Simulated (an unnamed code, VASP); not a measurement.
# Two plane-wave programs on Hf2Si

```
Hf Si
1.0
     0.00000    3.97465    3.97465
     3.97465    0.00000    3.97465
     3.97465    3.97465    0.00000
Hf Si
4 2
Direct
  0.62500 0.62500 0.62500
  0.12500 0.62500 0.62500
  0.62500 0.62500 0.12500
  0.62500 0.12500 0.62500
  0.00000 0.00000 0.00000
  0.25000 0.25000 0.25000
```

The cell was built by a generator and needn't be a form met in nature.

Alike in both runs: task single point; functional PBE; k mesh 8 × 8 × 8; occupations gaussian, width 0.1 eV; no spin polarisation.

|  | VASP | unnamed code |
| --- | --- | --- |
| version | VASP 6.6.1 | unnamed code |
| potentials or method | VASP PAW PBE potentials, release 64 (Hf_pv, Si) | scalar-relativistic, plane waves, PAW |
| plane-wave cutoff (eV) | 520 | 420 |
| valence electrons in the cell | 48 | 112 |

VASP gave:

| Property | Result |
| --- | --- |
| gap on the k mesh at the Fermi level (eV) | none |
| pressure (GPa) | -0.4 |

Problem. Estimate the unnamed code's values.

Solution. gap on the k mesh at the Fermi level (eV): none; pressure (GPa): 0.0.

A gap of «none» marks a metal or a gap that the smearing closes. The two sets of potentials don't hold the same shells in valence.

The runs have no spin-orbit coupling, so splittings on Hf are missing.

Run times:

- unnamed code: 63 s of wall time on 1 thread of an Arm Neoverse V2, started by `dft run input.yaml --threads 1 --pin off --max-ram 2048MiB --backend cpu --events-out ev --progress --plain --runs-dir out`.

Each time is that of a single run on a host shared with other jobs, which can slow it. A time includes anything else that the run computed. The unnamed code was a development build. These times show the scale of the cost.
